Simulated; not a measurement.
LuN built on the rocksalt prototype, relaxed with r2SCAN in a plane-wave code. Space group Fm-3m (No. 225), cubic; a = 4.738 Å in the conventional setting, 13.29 Å³ an atom. Lu is surrounded by 6 N at 2.37 Å; N is surrounded by 6 Lu at 2.37 Å.

The axes x, y and z are those of this cell:
```
Lu N
1.0
     0.00000    2.36891    2.36891
     2.36891    0.00000    2.36891
     2.36891    2.36891    0.00000
Lu N
1 1
Cartesian
  0.0000 0.0000 0.0000
  2.3689 2.3689 2.3689
```

Unstrained: The HSE06 gap is indirect, 0.847 eV (Γ to X), below the direct gap of 1.582 eV at X. Meshes: HSE06 6×6×6. Strains are changes of length per length. After each strain the atoms were relaxed again with r2SCAN within the symmetry that the strain leaves, so tilts or polar shifts that break it weren't tested; points keep the names that they have in the unstrained zone. No spin polarisation and no zero-point or thermal motion.

**Question.** Apply uniaxial +1.18 % along x, other directions held. How far does the gap move, against the unstrained cell?

**Answer.** HSE06: the gap goes from 0.847 to 0.862 eV (+0.015 eV); with HSE06 the top three valence levels at Γ, degenerate before, become 2+1 from the top over 40 meV.

**Question.** Apply epitaxial -0.4 % in the plane normal to [111], free normal strain +0.16 %. How far does the gap move, against the unstrained cell?

**Answer.** HSE06: the gap goes from 0.847 to 0.815 eV (-0.032 eV); with HSE06 the top three valence levels at Γ, degenerate before, become 2+1 from the top over 26 meV.

**Question.** For epitaxial -2.72 % in the xy plane, how far does the free direction move, and what happens to the gap?

**Answer.** The normal strain at zero normal stress is +1.19 %, 0.44 of the in-plane strain with the sign turned. HSE06: the gap goes from 0.847 to 0.587 eV (-0.260 eV); with HSE06 the top three valence levels at Γ, degenerate before, become 2+1 from the top over 166 meV.

The runs are scalar-relativistic, without spin-orbit coupling.

The meshes of the hybrids are coarse, so their gaps aren't converged to the digits shown.

The splittings at Γ are without spin-orbit coupling, which regroups them where it is of like size or larger.

Cost: 4 timed runs behind this (HSE06 single point; inputs of 2 atoms) took 29 s to 3.1 min of wall time each, on 2 to 4 threads (processor not recorded). Launch command of the longest: `dft run input.yaml --threads 2 --pin off --max-ram 2211MiB --backend cpu --events-out ev --progress --plain --runs-dir out`. The program was a development build.
